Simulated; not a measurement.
Method: DFT PBE, scalar-relativistic, plane waves, PAW. All cells share a 420 eV cutoff and Γ-centred k meshes spaced at most about 0.3 Å⁻¹ (about 0.25 or finer for metals, 2π included). No spin polarisation.

All energies are static (0 K, no zero-point motion).

Compare these two cells of Al₃Si₂I, each relaxed at this level.

A.

```xyz
6
Lattice="-2.1429 2.1429 7.6345 2.1429 -2.1429 7.6345 2.1429 2.1429 -7.6345" Properties=species:S:1:pos:R:3 pbc="T T T"
Al    2.1429    0.0000    3.8173
Al    0.0000    2.1429    3.8173
Al    0.0000    0.0000    0.0000
Si    0.0000    0.0000   12.8232
Si    0.0000    0.0000    2.4458
I     0.0000    0.0000    7.6345
```

B.

```xyz
6
Lattice="4.3023 0.0000 0.0000 0.0005 4.3364 0.0000 2.1040 2.1250 7.5397" Properties=species:S:1:pos:R:3 pbc="T T T"
Al    3.7846    2.5943    6.1194
Al    1.7862    4.6337    6.1314
Al    3.8842    4.3002    2.3654
Si    5.8919    2.4244    7.4779
Si    3.9829    4.8040    4.7673
I     1.7317    2.4869    2.3550
```

Question: Which is lower in energy, and by how much?

Answer: B is lower, by 10 meV/atom. The two are nearly one structure: a small distortion parts them. A has space group I4/mmm (No. 139), 23.4 Å³/atom and no gap on its mesh; B has space group P1 (No. 1), 23.4 Å³/atom and no gap. Counting I or Si atoms around Al (for each partner element, those within 1.25 times its shortest distance or 1.15 times the sum of covalent radii, where it is the nearest in units of that sum or under 1.3; a plus sign parts groups by distance over the sum of covalent radii; a slash parts the counts of unlike sites), A has Al 4/6 and B has Al 4/4+2. Both come from invented guesses. The lowest form computed isn't among them: it has space group Amm2 (No. 38), 23.7 Å³/atom and lies 9 meV/atom below the best shown.

The k mesh leaves some 4 meV/atom of noise in the energy of each metallic cell. Spin–orbit coupling, which can matter for I, is left out. Cells relaxed within their symmetry can be saddle points. Some structure types and database cells were kept out of the candidates from the start, so a known form may be missing.
